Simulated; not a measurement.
# Si3N4: the cost of one run

Program: an electronic-structure code. Level of theory: DFT PBE, scalar-relativistic, plane waves, PAW. These are calculated values, not measurements.

**1. Starting point**

It takes space group P-3m1 (No. 164, trigonal). The conventional cell has a = 2.806 Å, b = 2.806 Å, c = 11.158 Å, α = 90.00°, β = 90.00°, γ = 120.00°. Si (site symmetry 3m) has 3 N at 1.75 Å in its first shell of neighbours. Si (site symmetry -3m) has 6 N at 1.90 Å in its first shell of neighbours. Around N (site symmetry 3m) lie 3 Si at 1.90 Å. N (site symmetry 3m) has 3 Si at 1.75 Å in its first shell of neighbours.

Coordinates:

```cif
data_structure
_symmetry_space_group_name_H-M 'P-3m1'
_symmetry_Int_Tables_number 164
_cell_length_a 2.8062
_cell_length_b 2.8062
_cell_length_c 11.1582
_cell_angle_alpha 90.000
_cell_angle_beta 90.000
_cell_angle_gamma 120.000
_cell_volume 76.10
loop_
_atom_site_label
_atom_site_type_symbol
_atom_site_symmetry_multiplicity
_atom_site_Wyckoff_symbol
_atom_site_fract_x
_atom_site_fract_y
_atom_site_fract_z
_atom_site_occupancy
Si1 Si 2 c 0.00000 0.00000 0.24289 1
Si2 Si 1 b 0.00000 0.00000 0.50000 1
N1 N 2 d 0.33333 0.66667 0.41054 1
N2 N 2 d 0.66667 0.33333 0.81736 1
```

It is the end of an earlier relaxation with the same method, from a database cell with other species swapped in; it is a trial structure. At a tolerance of 0.02 Å it has space group P-3m1 (No. 164); it has 10.87 Å³/atom, an uncorrected energy of -0.12 eV/atom over the elements.

**2. Static run: bands, density of states and charges**

input.yaml reads:

```yaml
crystal:
  lattice:
    - [2.8062440148, 0.0, 0.0]
    - [-1.4031220074, 2.430278606, 0.0]
    - [0.0, 0.0, 11.1581528931]
  atoms:
    - { symbol: Si, position: [0.0, 0.0, 0.2428875222] }
    - { symbol: Si, position: [0.0, 0.0, 0.7571124778] }
    - { symbol: Si, position: [0.0, 0.0, 0.5] }
    - { symbol: "N", position: [0.3333333333, 0.6666666667, 0.4105369037] }
    - { symbol: "N", position: [0.6666666667, 0.3333333333, 0.5894630963] }
    - { symbol: "N", position: [0.6666666667, 0.3333333333, 0.8173596713] }
    - { symbol: "N", position: [0.3333333333, 0.6666666667, 0.1826403287] }
basis:
  ecutwfc: 420
kpoints:
  mp_grid: { grid: [12, 12, 4] }
  band_path:
    path:
      - [[0.0, 0.0, 0.0], [0.5, 0.0, 0.0], [0.33333333, 0.33333333, 0.0], [0.0, 0.0, 0.0], [0.0, 0.0, 0.5], [0.5, 0.0, 0.5], [0.33333333, 0.33333333, 0.5], [0.0, 0.0, 0.5]]
      - [[0.5, 0.0, 0.5], [0.5, 0.0, 0.0]]
      - [[0.33333333, 0.33333333, 0.5], [0.33333333, 0.33333333, 0.0]]
    npoints: 14
hamiltonian:
  xc: pbe
scf:
  occupations: { method: gaussian, width: 0.02 }
  n_extra_bands: 17
output:
  forces: true
  stress: true
  eigenvalues: true
  populations: true
  dos: { projected: true, de: 0.02, nscf_kmesh: { grid: [18, 18, 6] } }
  bader: true
  write_density: true
  write_potential: true
  elf: true
  volumetric_format: npy
```

Launch:

```console
$ dft run input.yaml --threads 1 --pin off --max-ram 2560MiB --backend cpu --events-out ev --progress --plain --runs-dir out
```

Q: Estimate wall time and peak memory on 1 thread of Intel Xeon Platinum 8375C at 2.90GHz (Ice Lake), shared host.

About 2.1 min, with a peak of 0.54 GiB.
